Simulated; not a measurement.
Calculated with an electronic-structure code: CsCdCl2, relaxation

input.yaml:

```yaml
crystal:
  lattice:
    - [5.313882, 0.001654, 0.003396]
    - [0.001654, 5.333812, -0.009848]
    - [0.003396, -0.009848, 5.328748]
  atoms:
    - { symbol: Cs, position: [0.009314, 0.056851, 0.925769] }
    - { symbol: Cd, position: [0.486555, 0.549733, 0.543118] }
    - { symbol: Cl, position: [0.011883, 0.453742, 0.492741] }
    - { symbol: Cl, position: [0.515393, 0.986958, 0.509248] }
kpoints:
  mp_grid: { grid: [4, 4, 4], shift: [0.0, 0.0, 0.0] }
magnetization:
  spin_polarized: true
scf:
  occupations: { method: cold, width: 0.0203 }
  lower_state_search: "off"
hamiltonian:
  pseudopotentials: { kind: paw }
  xc: pbe
basis:
  ecutwfc: 420
  fft_grid_basis: typed
relax:
  max_steps: 40
  cell: { p_target: 0.0 }
output:
  forces: true
  stress: true
  eigenvalues: true
  bader: true
  populations: true
  elf: true
  write_potential: true
  volumetric_format: npy
  dos:
    e_range: [-12, 8]
    de: 0.05
    projected: { site_lists: { Cd: [Cd], Cl: [Cl], Cs: [Cs] } }
checkpoint:
  read: saved_state
```

Launch command:

```bash
dft run input.yaml --threads 2 --pin off --max-ram 4096MiB --backend cpu --events-out ev --progress --plain --runs-dir out
```

Origin of the cell: a cell with a point defect, so it need not be a known compound.

The saved state is a converged single point of the same cell.

Steps («new basis» is an SCF on plane waves selected anew at the same cell):

```json
{"step": "1", "ΔF (meV/atom)": "0.0", "max force component (eV/Å)": "1.716", "P (GPa)": "3.19", "volume (Å³)": "151.03", "SCF iterations": "6", "step was": "accepted"}
{"step": "2", "ΔF (meV/atom)": "-104.1", "max force component (eV/Å)": "0.728", "P (GPa)": "0.71", "volume (Å³)": "158.87", "SCF iterations": "8", "step was": "accepted"}
{"step": "3", "ΔF (meV/atom)": "-144.1", "max force component (eV/Å)": "0.278", "P (GPa)": "-0.27", "volume (Å³)": "157.79", "SCF iterations": "8", "step was": "accepted"}
{"step": "4", "ΔF (meV/atom)": "-161.4", "max force component (eV/Å)": "0.091", "P (GPa)": "-0.39", "volume (Å³)": "151.29", "SCF iterations": "7", "step was": "accepted"}
{"step": "5", "ΔF (meV/atom)": "-166.4", "max force component (eV/Å)": "0.010", "P (GPa)": "0.05", "volume (Å³)": "145.00", "SCF iterations": "7", "step was": "accepted"}
{"step": "6", "ΔF (meV/atom)": "-166.5", "max force component (eV/Å)": "0.001", "P (GPa)": "0.00", "volume (Å³)": "145.39", "SCF iterations": "6", "step was": "accepted"}
{"step": "7", "ΔF (meV/atom)": "-166.4", "max force component (eV/Å)": "0.001", "P (GPa)": "0.00", "volume (Å³)": "145.39", "SCF iterations": "5", "step was": "new basis"}
```

Step 1, with forces in eV/Å:

```xyz
4
Lattice="5.314 0.002 0.003 0.002 5.334 -0.010 0.003 -0.010 5.329" Properties=species:S:1:pos:R:3:forces:R:3 pbc="T T T" step=1
Cs    0.053    0.294    4.933   -0.022   -0.329    0.477
Cd    2.588    2.928    2.890    0.321   -1.716    0.060
Cl    0.066    2.415    2.621   -0.367    0.438   -0.350
Cl    2.742    5.260    2.706    0.068    1.608   -0.187
```

Step 2, with forces in eV/Å:

```xyz
4
Lattice="5.526 0.018 0.008 0.018 5.590 -0.026 0.008 -0.027 5.143" Properties=species:S:1:pos:R:3:forces:R:3 pbc="T T T" step=2
Cs    0.036    0.290    4.821   -0.005   -0.182    0.215
Cd    2.740    2.969    2.728    0.184   -0.725   -0.092
Cl    0.080    2.676    2.510   -0.170    0.179   -0.081
Cl    2.856    5.461    2.603   -0.009    0.728   -0.041
```

Step 3, with forces in eV/Å:

```xyz
4
Lattice="5.651 0.008 0.011 0.008 5.666 -0.021 0.011 -0.022 4.929" Properties=species:S:1:pos:R:3:forces:R:3 pbc="T T T" step=3
Cs    0.007    0.217    4.727    0.016   -0.116    0.124
Cd    2.858    2.944    2.455    0.059   -0.247    0.005
Cl    0.091    2.804    2.435   -0.093    0.084   -0.062
Cl    2.870    5.588    2.531    0.018    0.278   -0.066
```

Step 4, with forces in eV/Å:

```xyz
4
Lattice="5.684 -0.006 0.011 -0.006 5.652 -0.006 0.011 -0.008 4.709" Properties=species:S:1:pos:R:3:forces:R:3 pbc="T T T" step=4
Cs    0.050    0.088    4.607   -0.001   -0.029    0.073
Cd    2.854    2.925    2.299    0.031   -0.091    0.047
Cl    0.025    2.847    2.320    0.011    0.060   -0.045
Cl    2.902    5.687    2.407   -0.041    0.060   -0.075
```

Step 7, with forces in eV/Å:

```xyz
4
Lattice="5.638 0.000 0.000 0.000 5.638 0.001 0.001 -0.001 4.574" Properties=species:S:1:pos:R:3:forces:R:3 pbc="T T T" step=7
Cs    0.034    0.066    4.540    0.000    0.000    0.001
Cd    2.852    2.885    2.255    0.000    0.000    0.000
Cl    0.033    2.885    2.253    0.000    0.000    0.000
Cl    2.852    5.704    2.257    0.000    0.000   -0.001
```

* Free energy lowered by: 166.4 meV/atom
* Volume change: -3.73 %
* Final pressure: 0.00 GPa
* Relaxation steps listed: 7
* Formation energy (elements under the same functional, gases as molecules, uncorrected): -1.267 eV/atom

Caveats: no moments, though an odd count or open d shells may carry them; spin is on but no moment was typed; the k mesh is coarse if the cell is a metal.

It ran for 96 s on 2 threads of Intel(R) Xeon(R) Platinum 8375C CPU @ 2.90GHz (Ice Lake), on a shared host, peak memory 0.55 GiB, from a saved density.
